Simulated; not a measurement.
## CuRhS₂, a cell with some sites substituted

```
Rh Cu S
1.0
    12.36500    0.28996    0.55384
     0.08607    3.66128    0.10117
     0.26042    0.16026    5.85933
Rh Cu S
4 4 8
Direct
  0.14861 0.28538 0.43654
  0.36903 0.69897 0.96178
  0.64068 0.25999 0.02535
  0.86093 0.72083 0.50364
  0.44709 0.25606 0.42633
  0.04068 0.74498 0.90545
  0.95131 0.24155 0.10729
  0.55857 0.73084 0.59760
  0.29550 0.17032 0.24671
  0.20135 0.78445 0.71009
  0.77175 0.25538 0.34053
  0.70254 0.74889 0.76940
  0.44237 0.28864 0.74406
  0.04441 0.75745 0.26691
  0.95540 0.23174 0.78716
  0.54531 0.75000 0.22845
```

Single point with revPBE, no spin polarisation. Cutoff 420 eV, PAW datasets, 2×5×3 (shifted by 0.5, 0, 0.5 steps) k mesh, fermi-dirac filling (width 0.1417 eV).

Question: How is the charge shared?

Answer: Bader charges in e: Cu +0.50 to +0.54, Rh +0.46 to +0.50, S -0.61 to -0.39. In the mean Cu gives up most and S takes most.

Question: What is the formation energy?

Answer: 0.11 eV an atom against the elements' usual phases (free molecules for gases, crystals otherwise, with no correction for O₂ or N₂), so at this geometry it isn't bound against them. Relaxing would lower it.

Question: Which atom feels the largest force, and which way?

Answer: The largest is on S15: 7.43 eV/Å, components (-1.12, 1.10, -7.26). It makes 166° with the line to a nearest neighbour, Cu7 at 1.88 Å, pointing away from it.

Question: What happens at the Fermi level?

Answer: It is a metal, with about 11 states/eV a cell as the mean within 0.25 eV of the Fermi level, mostly S p (41 %) and Rh d (39 %).

Origin: a cell with some sites substituted, so it need not be a known compound. Caveats: many states at the Fermi level without spin polarisation, so a magnetic state may lie lower; the k mesh is coarse if the cell is a metal; atoms or cell far from equilibrium; forces of this functional can be a tenth off on these datasets.

Cost: the run behind this (16 atoms in its input) took 3.8 min on 2 threads (processor not recorded). The program was a development build.
